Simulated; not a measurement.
Level of theory: DFT PBE, scalar-relativistic, plane waves, PAW. Settings: cutoff 420 eV, Γ-centred meshes spaced at most about 0.3 Å⁻¹, and about 0.25 Å⁻¹ or finer for metals (2π included), Gaussian smearing. Spin is collinear.

Temperature and zero-point effects are left out.

Question: Order these relaxed structures of BaO3 by energy, lowest first, with the energy over the lowest of them.
A.
(parallel moments up to 1.3 μB)
```
CELL_PARAMETERS angstrom
4.06084 0.00000 0.00000
-2.03042 3.51679 0.00000
0.00000 0.00000 5.21020
ATOMIC_POSITIONS crystal
Ba 0.66667 0.33333 0.50000
O 0.66667 0.33333 0.00000
O 0.33333 0.66667 0.77721
O 0.33333 0.66667 0.22279
```

B.
(parallel moments up to 1.3 μB)
```
CELL_PARAMETERS angstrom
4.00163 0.00000 0.00000
0.00000 4.00163 0.00000
0.00000 0.00000 4.00163
ATOMIC_POSITIONS crystal
Ba 0.50000 0.50000 0.50000
O 0.00000 0.50000 0.00000
O 0.50000 0.00000 0.00000
O 0.00000 0.00000 0.50000
```

Answer: B (0 meV/atom), A (211 meV/atom). Forms: B Pm-3m; A P-6m2. Counting O atoms around Ba (those within 1.25 times the shortest such distance or 1.15 times the sum of covalent radii): B has Ba 12; A has Ba 8. Both come from invented guesses. The lowest form computed isn't among them: it has space group Cmmm (No. 65), 22.0 Å³/atom and lies 0.56 eV/atom below the best shown.

Another magnetic order may lie lower. Cells relaxed within their symmetry can be saddle points. Some types were kept out of the candidates beforehand, so the set may lack a known form.
